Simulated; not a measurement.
Theory: DFT PBE, scalar-relativistic, plane waves, PAW. All cells share a 420 eV cutoff and Γ-centred k meshes spaced at most about 0.3 Å⁻¹ (about 0.25 or finer for metals, 2π included). No spin polarisation.

All energies are static (0 K, no zero-point motion).

Two forms of La3O were relaxed alike.

A.

```yaml
crystal:
  lattice:
    - [4.60715, 0.00000, 0.00000]
    - [0.00000, 4.60715, 0.00000]
    - [0.00000, 0.00000, 4.60715]
  atoms:
    - { symbol: La, position: [0.00000, 0.50000, 0.50000] }
    - { symbol: La, position: [0.50000, 0.50000, 0.00000] }
    - { symbol: La, position: [0.50000, 0.00000, 0.50000] }
    - { symbol: O, position: [0.00000, 0.00000, 0.00000] }
```

B.

```yaml
crystal:
  lattice:
    - [6.00435, 0.00000, 0.00000]
    - [0.00000, 6.00435, 0.00000]
    - [0.00000, 0.00000, 6.00435]
  atoms:
    - { symbol: La, position: [0.25000, 0.00000, 0.50000] }
    - { symbol: La, position: [0.75000, 0.00000, 0.50000] }
    - { symbol: La, position: [0.00000, 0.50000, 0.25000] }
    - { symbol: La, position: [0.00000, 0.50000, 0.75000] }
    - { symbol: La, position: [0.50000, 0.75000, 0.00000] }
    - { symbol: La, position: [0.50000, 0.25000, 0.00000] }
    - { symbol: O, position: [0.00000, 0.00000, 0.00000] }
    - { symbol: O, position: [0.50000, 0.50000, 0.50000] }
```

Question: Which would you expect to be lower, and how large is the difference?

Answer: A is lower, by 88 meV/atom. A has space group Pm-3m (No. 221), 24.4 Å³/atom and no gap on its mesh; B has space group Pm-3n (No. 223), 27.1 Å³/atom and no gap. Counting La atoms around O (those within 1.25 times the shortest such distance or 1.15 times the sum of covalent radii; the shortest distance is added where it is long for a bond), A has O 12 from 3.3 Å and B has O 12 from 3.4 Å. The denser one is the lower, and pressure would at first widen the difference. In A, around La lie 4 O at 3.26 Å and 8 La at 3.26 Å; O is surrounded by 12 La at 3.26 Å. In B, around La lie 2 La at 3.00 Å, 4 O at 3.36 Å and 8 La at 3.68 Å; O has 12 La at 3.36 Å. Both come from invented guesses. The lowest form computed isn't among them: it has space group P6_3/mcm (No. 193), 28.9 Å³/atom and lies 1.14 eV/atom below the best shown.

In Pm-3m an odd number of electrons in the primitive cell allows no gap without spin; a larger cell or a magnetic state could open one. A magnetic state wasn't ruled out in cells without spin, among them Pm-3m. Cells relaxed within their symmetry can be saddle points. Some types were kept out of the candidates beforehand, so the set may lack a known form.

The 88 meV/atom preference for A over B ranks two unfavourable packings, since both lie more than 1 eV/atom above the P6_3/mcm form. Their common fault is probably the oxygen site. Twelve La neighbours at 3.26 or 3.36 Å are well beyond a normal La–O bond, whereas oxide ions favour fewer, much closer cations. Shrinking either cell to strengthen those contacts would further compress La–La distances that are already short for the metal. B suffers on both counts, with La pairs at 3.00 Å and more distant oxygen, which suggests why it lies above A.

Density alone doesn't set the order: the P6_3/mcm form is the least dense of the three, yet by far the lowest. The missing gaps fit the composition, because oxygen can accept only part of the La valence charge and the rest stays in La 5d–6s states. None of this shows that La3O would survive against separation into La metal and La2O3.
